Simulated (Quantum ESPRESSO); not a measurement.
# NaF (Villiaumite): zone-centre phonons, part 2 of 4

Aim: the zone-centre modes of NaF (Villiaumite).

Quantum ESPRESSO 7.5; DFT LDA, scalar-relativistic, plane waves, PseudoDojo norm-conserving pseudopotentials.

So far. Step 2 (A first look): A gap of 6.0 eV opens on this mesh, so the crystal is taken as an insulator; the start stands at -4.5 GPa. Step 4 (Self-consistent run for the response): The cell stands at -0.0070 GPa, close enough for phonons.

**5. Zone-centre response**

At q = 0 one unit cell holds all displacements; symmetry groups them into irreducible representations that are solved one by one. The response to a field gives ε∞ and the Born charges, which polar modes need.

Contents of ph.in:

```
phonons
&inputph
   prefix = 'x'
   outdir = './tmp'
   fildyn = 'g.dyn'
   tr2_ph = 1.0d-18
   epsil = .true.
/
0.000000000000 0.000000000000 0.000000000000
```

Command:

```sh
$ OMP_NUM_THREADS=1 mpirun -n 4 ph.x -nk 4 -in ph.in > ph.out
```

What it wrote:

```text
[banners, grids, parts of the stress and lines that vanish by symmetry left out]
[banner, memory and clock lines left out]
Program PHONON v.7.5

     ./tmp/x.save/

     IMPORTANT: XC functional enforced from input :
     Exchange-correlation= PW
                           (   1   4   0   0   0   0   0)
     Any further DFT definition will be discarded
     Please, verify this is what you really want

     G-vector sticks info

     Reading collected, re-writing distributed wavefunctions in ./tmp/

     Number and degeneracy of irreps per q-point
       N         xq(1)         xq(2)         xq(3)   N irreps
       1   0.000000000   0.000000000   0.000000000       2
        3   3

     Calculation of q =    0.0000000   0.0000000   0.0000000

     phonons

     bravais-lattice index     =            2
     lattice parameter (alat)  =       8.5078  a.u.
     unit-cell volume          =     153.9526 (a.u.)^3
     number of atoms/cell      =            2
     number of atomic types    =            2
     kinetic-energy cut-off    =      97.0000  Ry
     charge density cut-off    =     388.0000  Ry
     convergence threshold     =      1.0E-18
     beta                      =       0.7000
     number of iterations used =            4
     Exchange-correlation= PW
                           (   1   4   0   0   0   0   0)

     celldm(1)=    8.50777  celldm(2)=    0.00000  celldm(3)=    0.00000
     celldm(4)=    0.00000  celldm(5)=    0.00000  celldm(6)=    0.00000

     crystal axes: (cart. coord. in units of alat)
               a(1) = ( -0.5000  0.0000  0.5000 )
               a(2) = (  0.0000  0.5000  0.5000 )
               a(3) = ( -0.5000  0.5000  0.0000 )

     reciprocal axes: (cart. coord. in units 2 pi/alat)
               b(1) = ( -1.0000 -1.0000  1.0000 )
               b(2) = (  1.0000  1.0000  1.0000 )
               b(3) = ( -1.0000  1.0000 -1.0000 )

     Atoms inside the unit cell:

     Cartesian axes

     site n.  atom      mass           positions (alat units)
        1  Na     22.9898   tau(    1) = (    0.00000    0.00000    0.00000  )
        2  F      18.9984   tau(    2) = (   -0.50000    0.50000    0.50000  )

     Computing dynamical matrix for
                    q = (   0.0000000   0.0000000   0.0000000 )

     49 Sym.Ops. (with q -> -q+G )

     G cutoff =  711.3827  (  19795 G-vectors)     FFT grid: ( 40, 40, 40)
     number of k points=    29
                       cart. coord. in units 2pi/alat
        k(    1) = (   0.0000000   0.0000000   0.0000000), wk =   0.0039062
        k(    2) = (  -0.1250000   0.1250000  -0.1250000), wk =   0.0312500
        k(    3) = (  -0.2500000   0.2500000  -0.2500000), wk =   0.0312500
        [... further k-points left out ...]

     PseudoPot. # 1 for Na read from file:
     ./pseudo/Na.upf
     Pseudo is Norm-conserving, Zval =  9.0
     Using radial grid of 1968 points,  4 beta functions with:
                l(1) =   0
                l(2) =   0
                l(3) =   1
                l(4) =   1

     PseudoPot. # 2 for F  read from file:
     ./pseudo/F.upf
     Pseudo is Norm-conserving + core correction, Zval =  7.0
     Using radial grid of  824 points,  5 beta functions with:
                l(1) =   0
                l(2) =   0
                l(3) =   1
                l(4) =   1
                l(5) =   2

     Mode symmetry, O_h (m-3m)  point group:

     Electric field:
     Dielectric constant
     Born effective charges as d Force / d E

     Atomic displacements:
     There are    2 irreducible representations

     Representation     1      3 modes -  To be done

     Representation     2      3 modes -  To be done

     Alpha used in Ewald sum =   2.8000

     Electric Fields Calculation

      iter #   1   av.it.:   5.4
      thresh= 1.000E-02 alpha_mix =  0.700 |ddv_scf|^2 =  3.481E-09

      iter #   2   av.it.:  11.0
      thresh= 5.900E-06 alpha_mix =  0.700 |ddv_scf|^2 =  5.873E-11

      iter #   3   av.it.:  11.0
      thresh= 7.664E-07 alpha_mix =  0.700 |ddv_scf|^2 =  3.257E-12

      iter #   4   av.it.:  11.0
      thresh= 1.805E-07 alpha_mix =  0.700 |ddv_scf|^2 =  5.103E-14

      iter #   5   av.it.:  10.9
      thresh= 2.259E-08 alpha_mix =  0.700 |ddv_scf|^2 =  7.203E-17

      iter #   6   av.it.:  11.4
      thresh= 8.487E-10 alpha_mix =  0.700 |ddv_scf|^2 =  1.659E-18

      iter #   7   av.it.:  11.2
      thresh= 1.288E-10 alpha_mix =  0.700 |ddv_scf|^2 =  1.150E-20

     End of electric fields calculation

          Dielectric constant in cartesian axis

          (       1.930666886       0.000000000       0.000000000 )
          (       0.000000000       1.930666886      -0.000000000 )
          (       0.000000000      -0.000000000       1.930666886 )

          Effective charges (d Force / dE) in cartesian axis without acoustic sum rule applied (asr)

           atom    1  Na    Mean Z*:        0.99905
      Ex  (        0.99905        0.00000        0.00000 )
      Ey  (       -0.00000        0.99905       -0.00000 )
      Ez  (        0.00000       -0.00000        0.99905 )
           atom    2  F     Mean Z*:       -0.99842
      Ex  (       -0.99842        0.00000        0.00000 )
      Ey  (        0.00000       -0.99842       -0.00000 )
      Ez  (        0.00000       -0.00000       -0.99842 )

          Effective charges Sum: Mean:        0.00063
              0.00063        0.00000        0.00000
              0.00000        0.00063       -0.00000
              0.00000       -0.00000        0.00063

          Effective charges (d Force / dE) in cartesian axis with asr applied:
           atom    1  Na    Mean Z*:        0.99874
      E*x (        0.99874       -0.00000        0.00000 )
      E*y (       -0.00000        0.99874        0.00000 )
      E*z (       -0.00000       -0.00000        0.99874 )
           atom    2  F     Mean Z*:       -0.99874
      E*x (       -0.99874        0.00000       -0.00000 )
      E*y (        0.00000       -0.99874        0.00000 )
      E*z (        0.00000        0.00000       -0.99874 )

     Representation #   1 modes #   1   2   3

     Self-consistent Calculation

      iter #   1   av.it.:   6.7
      thresh= 1.000E-02 alpha_mix =  0.700 |ddv_scf|^2 =  1.183E-06

      iter #   2   av.it.:  10.9
      thresh= 1.088E-04 alpha_mix =  0.700 |ddv_scf|^2 =  1.443E-09

      iter #   3   av.it.:  11.6
      thresh= 3.798E-06 alpha_mix =  0.700 |ddv_scf|^2 =  5.614E-11

      iter #   4   av.it.:  11.6
      thresh= 7.493E-07 alpha_mix =  0.700 |ddv_scf|^2 =  6.957E-13

      iter #   5   av.it.:  11.4
      thresh= 8.341E-08 alpha_mix =  0.700 |ddv_scf|^2 =  6.526E-16

      iter #   6   av.it.:  11.6
      thresh= 2.555E-09 alpha_mix =  0.700 |ddv_scf|^2 =  3.411E-17

      iter #   7   av.it.:  11.4
      thresh= 5.841E-10 alpha_mix =  0.700 |ddv_scf|^2 =  1.535E-19

     End of self-consistent calculation

     Convergence has been achieved

     Representation #   2 modes #   4   5   6

     Self-consistent Calculation

      iter #   1   av.it.:   7.0
      thresh= 1.000E-02 alpha_mix =  0.700 |ddv_scf|^2 =  2.125E-06

      iter #   2   av.it.:  11.0
      thresh= 1.458E-04 alpha_mix =  0.700 |ddv_scf|^2 =  8.253E-09

      iter #   3   av.it.:  11.3
      thresh= 9.085E-06 alpha_mix =  0.700 |ddv_scf|^2 =  3.308E-11

      iter #   4   av.it.:  11.5
      thresh= 5.751E-07 alpha_mix =  0.700 |ddv_scf|^2 =  1.285E-12

      iter #   5   av.it.:  11.5
      thresh= 1.134E-07 alpha_mix =  0.700 |ddv_scf|^2 =  6.417E-15

      iter #   6   av.it.:  11.6
      thresh= 8.011E-09 alpha_mix =  0.700 |ddv_scf|^2 =  8.903E-18

      iter #   7   av.it.:  11.5
      thresh= 2.984E-10 alpha_mix =  0.700 |ddv_scf|^2 =  4.812E-19

     End of self-consistent calculation

     Convergence has been achieved

     Number of q in the star =    1
     List of q in the star:
          1   0.000000000   0.000000000   0.000000000

          Dielectric constant in cartesian axis

          (       1.930666886       0.000000000       0.000000000 )
          (       0.000000000       1.930666886      -0.000000000 )
          (       0.000000000      -0.000000000       1.930666886 )

          Effective charges (d Force / dE) in cartesian axis without acoustic sum rule applied (asr)

           atom    1  Na    Mean Z*:        0.99905
      Ex  (        0.99905        0.00000        0.00000 )
      Ey  (       -0.00000        0.99905       -0.00000 )
      Ez  (        0.00000       -0.00000        0.99905 )
           atom    2  F     Mean Z*:       -0.99842
      Ex  (       -0.99842        0.00000        0.00000 )
      Ey  (        0.00000       -0.99842       -0.00000 )
      Ez  (        0.00000       -0.00000       -0.99842 )

          Effective charges Sum: Mean:        0.00063
              0.00063        0.00000        0.00000
              0.00000        0.00063       -0.00000
              0.00000       -0.00000        0.00063

          Effective charges (d Force / dE) in cartesian axis with asr applied:
           atom    1  Na    Mean Z*:        0.99874
      E*x (        0.99874       -0.00000        0.00000 )
      E*y (       -0.00000        0.99874        0.00000 )
      E*z (       -0.00000       -0.00000        0.99874 )
           atom    2  F     Mean Z*:       -0.99874
      E*x (       -0.99874        0.00000       -0.00000 )
      E*y (        0.00000       -0.99874        0.00000 )
      E*z (        0.00000        0.00000       -0.99874 )

     Diagonalizing the dynamical matrix

     q = (    0.000000000   0.000000000   0.000000000 )

 **************************************************************************
     freq (    1) =       0.104483 [THz] =       3.485173 [cm-1]
     freq (    2) =       0.104483 [THz] =       3.485173 [cm-1]
     freq (    3) =       0.104483 [THz] =       3.485173 [cm-1]
     freq (    4) =       8.276567 [THz] =     276.076555 [cm-1]
     freq (    5) =       8.276567 [THz] =     276.076555 [cm-1]
     freq (    6) =       8.276567 [THz] =     276.076555 [cm-1]
 **************************************************************************

     Mode symmetry, O_h (m-3m)  point group:

     freq (   1-   3) =          3.5  [cm-1]   --> T_1u G_15  G_4- I
     freq (   4-   6) =        276.1  [cm-1]   --> T_1u G_15  G_4- I
```

Elapsed: 66 s, on 4 MPI ranks of Arm Neoverse V1, shared host; 4.4 min of CPU time.

Read from the output:

```
miss of the charge sum rule                                       : 6.30e-4 e
largest acoustic frequency at the zone centre before the sum rule : 3.49 cm⁻¹
highest optical zone-centre mode (no LO-TO term)                  : 276.1 cm⁻¹
lowest optical zone-centre mode                                   : 276.1 cm⁻¹
mean high-frequency dielectric constant                           : 1.931
largest Born charge in size (third of the trace)                  : 0.999 e
```

Born charge (rows field, columns displacement), before the sum rule (e), principal values of the symmetric part by kind of site:

```csv
atom,atoms with these values,low,middle,high,mean
Na1,1,0.9990,0.9990,0.9990,0.9990
F2,1,-0.9984,-0.9984,-0.9984,-0.9984
```

In full for F2:

```
-0.9984  0.0000  0.0000
 0.0000 -0.9984  0.0000
 0.0000  0.0000 -0.9984
```

High-frequency dielectric tensor:

```
1.93 0.00 0.00
0.00 1.93 0.00
0.00 0.00 1.93
```

The acoustic modes at Γ come out as far as 3.5 cm⁻¹ from zero, where they should vanish, a small numerical error; the Born charges miss their sum rule by 6.3e-4 e, which is good.

**6. Zone-centre analysis**

A rigid shift of the crystal must cost nothing, but grids and finite bases break this; the acoustic sum rule is imposed before the matrix is diagonalised again. With Born charges the intensities follow, and the static dielectric tensor.

Contents of dynmat.in:

```
&input
   fildyn = 'g.dyn'
   asr = 'simple'
   fileig = 'dynmat.eig'
   lperm = .true.
/
```

Command:

```sh
$ dynmat.x -in dynmat.in > dynmat.out
```

What it wrote:

```text
[banner, memory and clock lines left out]
Program DYNMAT v.7.5

     Reading Dynamical Matrix from file g.dyn
     ...Force constants read
     ...epsilon and Z* read
     A direction for q was not specified:TO-LO splitting will be absent

     Polarizability (A^3 units)
     multiply by 0.763229 for Clausius-Mossotti correction
         1.689564    0.000000    0.000000
         0.000000    1.689564   -0.000000
         0.000000   -0.000000    1.689564

     IR activities are in (D/A)^2/amu units

# mode   [cm-1]    [THz]      IR
    1     -0.00   -0.0000    0.0000
    2     -0.00   -0.0000    0.0000
    3     -0.00   -0.0000    0.0000
    4    276.06    8.2761    2.2123
    5    276.06    8.2761    2.2123
    6    276.06    8.2761    2.2123

Electronic dielectric permittivity tensor (relative, adimensional)
         1.930667    0.000000    0.000000
         0.000000    1.930667   -0.000000
         0.000000   -0.000000    1.930667

 ... with zone-center polar mode contributions
         4.644616    0.000000    0.000000
         0.000000    4.644616    0.000000
         0.000000    0.000000    4.644616
```

The job ended after 0.44 s (1 thread).

This step gave:

- mean static dielectric constant: 4.645

Unit eigenvectors of the mass-weighted matrix after the sum rule; no LO-TO term. The modes at Γ (shares of kinetic energy by element, %):

```csv
mode,frequency (cm⁻¹),symmetry,Na %,F %
1,0.0,acoustic,55,45
2,0.0,acoustic,55,45
3,0.0,acoustic,55,45
4,276.1,T1u,45,55
5,276.1,T1u,45,55
6,276.1,T1u,45,55
```

Displacements in mode 6 (276.1 cm⁻¹), the largest set to 1:
```
Na1 -0.83  0.00  0.00
F2   1.00  0.00  0.00
```

Degenerate modes summed, no LO-TO term. Infrared lines, with heights relative to the strongest:

```csv
position (cm⁻¹),lines merged,label,"IR intensity, relative"
276,3,T1u,100
```

Static dielectric tensor (ions relaxed, fixed cell):

```
4.64 0.00 0.00
0.00 4.64 0.00
0.00 0.00 4.64
```

The rule moves no optical mode by more than 0.1 cm⁻¹.

**7. The LO-TO splitting (1 0 0)**

A longitudinal polar mode sets up a macroscopic field that stiffens it; the term hangs on the direction from which q goes to zero.

Contents of dynmat.in:

```
&input
   fildyn = 'g.dyn'
   asr = 'simple'
   fileig = 'dynmat.eig'
   q(1) = 1.0
   q(2) = 0.0
   q(3) = 0.0
/
```

Command:

```sh
$ dynmat.x -in dynmat.in > dynmat.out
```

What it wrote:

```text
[banner, memory and clock lines left out]
Program DYNMAT v.7.5

     Reading Dynamical Matrix from file g.dyn
     ...Force constants read
     ...epsilon and Z* read

     Polarizability (A^3 units)
     multiply by 0.763229 for Clausius-Mossotti correction
         1.689564    0.000000    0.000000
         0.000000    1.689564   -0.000000
         0.000000   -0.000000    1.689564

     IR activities are in (D/A)^2/amu units

# mode   [cm-1]    [THz]      IR
    1     -0.00   -0.0000    0.0000
    2     -0.00   -0.0000    0.0000
    3      0.00    0.0000    0.0000
    4    276.06    8.2761    2.2123
    5    276.06    8.2761    2.2123
    6    428.18   12.8365    2.2123
```

Wall time 0.44 s (1 thread).

This step gave:

```yaml
highest_mode_moved_by_the_lo_to_term: 428.2 cm⁻¹
```

Zone-centre frequencies as printed; negative means imaginary. Modes:

```csv
mode,frequency (cm⁻¹)
1,0
2,0
3,0
4,276.1
5,276.1
6,428.2
```

The field moves one mode, from 276 to 428 cm⁻¹; the others stay.

**8. Ground state, volume × 0.94**

Bonds stiffen under compression, so frequencies follow the volume; the atoms are not relaxed anew.

Contents of scf.in:

```
&control
   calculation = 'scf'
   prefix = 'x'
   outdir = './tmp'
   pseudo_dir = './pseudo'
   tprnfor = .true.
   tstress = .true.
/
&system
   ibrav = 2
   celldm(1) = 8.33409163
   nat = 2
   ntyp = 2
   ecutwfc = 97.0
   occupations = 'fixed'
   nbnd = 10
/
&electrons
   conv_thr = 1.0d-12
   mixing_beta = 0.7
   electron_maxstep = 100
/
ATOMIC_SPECIES
 Na     22.9898  Na.upf
 F      18.9984  F.upf
ATOMIC_POSITIONS crystal
 Na     0.000000000   0.000000000   0.000000000
 F      0.500000000   0.500000000   0.500000000
K_POINTS automatic
 8 8 8 0 0 0
```

Command:

```sh
$ OMP_NUM_THREADS=1 mpirun -n 4 pw.x -nk 4 -in scf.in > scf.out
```

What it wrote:

```text
[banners, grids, parts of the stress and lines that vanish by symmetry left out]
[banner, memory and clock lines left out]
Program PWSCF v.7.5

[...]
kinetic-energy cutoff     =      97.0000  Ry
     charge density cutoff     =     388.0000  Ry
     scf convergence threshold =      1.0E-12
[...]
Exchange-correlation= SLA  PW   NOGX NOGC
                           (   1   4   0   0   0   0   0)
[...]
48 Sym. Ops., with inversion, found
[...]
number of k points=    29
[...]
End of self-consistent calculation
[...]
highest occupied, lowest unoccupied level (ev):     1.6926    8.5565
!    total energy              =    -140.61582960 Ry
[...]
convergence has been achieved in  10 iterations
[...]
atom    1 type  1   force =     0.00000000    0.00000000    0.00000000
     atom    2 type  2   force =    -0.00000000    0.00000000   -0.00000000
     Total force =     0.000000     Total SCF correction =     0.000000
[...]
total   stress  (Ry/bohr**3)                   (kbar)     P=       43.81
[...]
XML data file, charge density, pseudopotentials, collected wavefunctions
```

Wall time 3.9 s (4 MPI ranks); 15 s of CPU time.

Numbers from this step:

* volume per atom: 10.72 Å³
* pressure: 4.381 GPa
* gap on the k-mesh: 6.864 eV

(Continued in part 3 of 4.)

[Host names and launcher messages were left out of these logs when they were recorded.]

[Logs are printed without paths, hosts, clocks, repeated set-up lines and the standing remarks that a program may print on its own settings, such as how far it seeks lower states.]

[Hosts, paths, dates, database ids (printed as entryN), source tags and the programs' standing remarks are cut or masked in the printed files.]
